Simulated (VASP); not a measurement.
Here is a VASP 6.6.1 calculation.

The input INCAR:

```
SYSTEM = PdS2
PREC     = Accurate       ! precision mode
ENCUT    = 520            ! plane-wave cutoff, eV
EDIFF    = 1E-7           ! SCF threshold, eV
ISMEAR   = 0              ! smearing method
SIGMA    = 0.02           ! smearing width, eV
LREAL    = .FALSE.        ! projectors in reciprocal space
LASPH    = .TRUE.         ! aspherical terms in the spheres
NELM     = 80             ! most SCF steps
ALGO     = Normal         ! electronic algorithm
ISIF     = 2              ! what is computed and relaxed
LWAVE    = .FALSE.        ! write WAVECAR
LCHARG   = .FALSE.        ! write CHGCAR
LDIPOL   = .TRUE.       
IDIPOL   = 3            
DIPOL    = 0.5 0.5 0.500
GGA      = PE             ! functional
IVDW     = 12             ! dispersion correction
NBANDS   = 18             ! bands
```

KPOINTS

```
Automatic mesh
0
G
  9 9 1
  0 0 0
```

The input POSCAR:

```
PdS2
1.0
    3.5116056097      0.0000000000      0.0000000000
   -1.7558028048      3.0411396660      0.0000000000
    0.0000000000      0.0000000000     32.0000000000
Pd S
1 2
Direct
    0.0000000000      0.0000000000      0.5000000000
    0.3333333333      0.6666666667      0.5393065455
    0.6666666667      0.3333333333      0.4606934545
```

Potentials or basis: VASP PAW PBE potentials, release 64 (Pd, S).

Run with:

```bash
$ cat potpaw_PBE.64/Pd/POTCAR potpaw_PBE.64/S/POTCAR > POTCAR
$ mpirun -np 1 vasp_std > vasp.out
```

Task: Predict the largest force.

Result: 0.028 eV/Å.

Task: Predict the band gap on the k mesh.

Result: 1.21 eV, indirect (least direct gap 1.45 eV).

Forces on the atoms (eV/Å):
```
Pd   0.000  0.000  0.000
S    0.000  0.000 -0.028
S    0.000  0.000  0.028
```

A hybrid or GW would open this gap; PBE tends to underestimate it.

Timing: the PBE+D3(BJ) single point behind this (3 atoms in its input) took 2.3 min of wall time on one MPI rank of Intel Xeon Platinum 8488C (Sapphire Rapids). The host was shared with other jobs, which can slow a run.
